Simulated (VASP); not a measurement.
# Si8H: work function with PBE

Slab: Si8H, a slab with vacuum.

```
Si H
1.0
     3.86690    0.00000    0.00000
    -1.93345    3.34883    0.00000
     0.00000    0.00000   30.47974
Si H
8 1
Direct
  0.00000 0.00000 0.35762
  0.66667 0.33333 0.38258
  0.66667 0.33333 0.46017
  0.33333 0.66667 0.48606
  0.33333 0.66667 0.56396
  0.00000 0.00000 0.58938
  0.00000 0.00000 0.66768
  0.66667 0.33333 0.68821
  0.00000 0.00000 0.30827
```

The cell was built by a generator and needn't be a form met in nature.

| Quantity | Value |
| --- | --- |
| Program | VASP 6.6.1 |
| Task | work function |
| Functional | PBE |
| Potentials or basis | VASP PAW PBE potentials, release 64 (Si, H) |
| Cutoff | 520 eV |
| k mesh | 10 × 10 × 1 |
| Occupations | methfessel-paxton, width 0.1 eV |
| Spin | no spin polarisation |
| Dipole correction | no |
| Further INCAR settings | ALGO = Normal; EDIFF = 1e-06 |

```
Largest force          : 0.006 eV/Å
Band gap on the k mesh : none (metal or under the smearing width)
```

Forces in eV/Å, atoms in the order of the input:
```
Si   0.000  0.000  0.000
Si   0.000  0.000  0.003
Si   0.000  0.000  0.001
Si   0.000  0.000 -0.006
Si   0.000  0.000  0.003
Si   0.000  0.000  0.002
Si   0.000  0.000  0.000
Si   0.000  0.000 -0.003
H    0.000  0.000 -0.001
```

Levels at points of the mesh, in eV from the Fermi level:
| k point | band 13 | band 14 | band 15 | band 16 | band 17 | band 18 | band 19 | band 20 |
| --- | --- | --- | --- | --- | --- | --- | --- | --- |
| (0.00, 0.00, 0.00) | -0.76 | -0.76 | -0.40 | -0.40 | 0.40 | 1.30 | 1.59 | 1.98 |
| (0.50, 0.00, 0.00) | -2.61 | -2.20 | -2.09 | -1.61 | -0.21 | 0.64 | 1.02 | 1.36 |

Run time: 96 s on 2 MPI ranks on Intel(R) Xeon(R) Platinum 8488C (Sapphire Rapids), on a shared host, peak memory 0.53 GiB a rank.
